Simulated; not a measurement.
Method: DFT PBE, scalar-relativistic, plane waves, PAW. All cells share a 420 eV cutoff and Γ-centred k meshes spaced at most about 0.3 Å⁻¹ (2π included). No spin polarisation in the final relaxations.

All energies are static (0 K, no zero-point motion).

Two relaxed structures of Al3InSb4:

A.

```cif
data_structure
_symmetry_space_group_name_H-M 'P-43m'
_symmetry_Int_Tables_number 215
_cell_length_a 6.3234
_cell_length_b 6.3234
_cell_length_c 6.3234
_cell_angle_alpha 90.000
_cell_angle_beta 90.000
_cell_angle_gamma 90.000
_cell_volume 252.84
loop_
_atom_site_label
_atom_site_type_symbol
_atom_site_symmetry_multiplicity
_atom_site_Wyckoff_symbol
_atom_site_fract_x
_atom_site_fract_y
_atom_site_fract_z
_atom_site_occupancy
Al1 Al 3 c 0.50000 0.50000 0.00000 1
In1 In 1 a 0.00000 0.00000 0.00000 1
Sb1 Sb 4 e 0.74134 0.74134 0.74134 1
```

B.

```cif
data_structure
_symmetry_space_group_name_H-M 'I-42m'
_symmetry_Int_Tables_number 121
_cell_length_a 6.3222
_cell_length_b 6.3222
_cell_length_c 12.6336
_cell_angle_alpha 90.000
_cell_angle_beta 90.000
_cell_angle_gamma 90.000
_cell_volume 504.97
loop_
_atom_site_label
_atom_site_type_symbol
_atom_site_symmetry_multiplicity
_atom_site_Wyckoff_symbol
_atom_site_fract_x
_atom_site_fract_y
_atom_site_fract_z
_atom_site_occupancy
Al1 Al 2 b 0.50000 0.50000 0.00000 1
Al2 Al 4 d 0.50000 0.00000 0.25000 1
In1 In 2 a 0.00000 0.00000 0.00000 1
Sb1 Sb 8 i 0.73903 0.73903 0.12940 1
```

Question: Which arrangement of the elements on these sites is preferred, and by what margin?

Answer: B is lower, by 6 meV/atom. The two share one framework of sites and differ in which element sits where. A has Al and In ordered on zinc blende sites, space group P-43m (No. 215), 31.6 Å³/atom and a gap of 0.79 eV on its mesh; B has Al and In ordered on zinc blende sites, space group I-42m (No. 121), 31.6 Å³/atom and a gap of 0.79 eV. Counting Sb atoms around Al and In (those within 1.25 times the shortest such distance or 1.15 times the sum of covalent radii), A and B both have Al 4, In 4. In A, Al is surrounded by 4 Sb at 2.71 Å; In has 4 Sb at 2.83 Å; Sb has 3 Al at 2.71 Å and 1 In at 2.83 Å. In B, Al on a site of symmetry -42m has 4 Sb at 2.69 Å; around In lie 4 Sb at 2.85 Å; Sb is surrounded by 3 Al at 2.69–2.71 Å and 1 In at 2.85 Å; 1 more site not described. Both come from invented guesses.

Spin–orbit coupling, which can matter for Sb, is left out. Kohn–Sham gaps at this level usually fall short of measured ones. The missing spin–orbit coupling can work the other way here.

Of two of the runs behind this (PBE cell relaxation; inputs of 8 atoms), the shorter took 14 s of wall time and the longer 59 s, on one thread of AMD EPYC 9R45 (Zen 5). Launch command: `dft run input.yaml --threads 1 --pin off --max-ram 2560MiB --backend cpu --events-out ev --progress --plain --runs-dir out`. The hosts were shared, and the program was a development build.
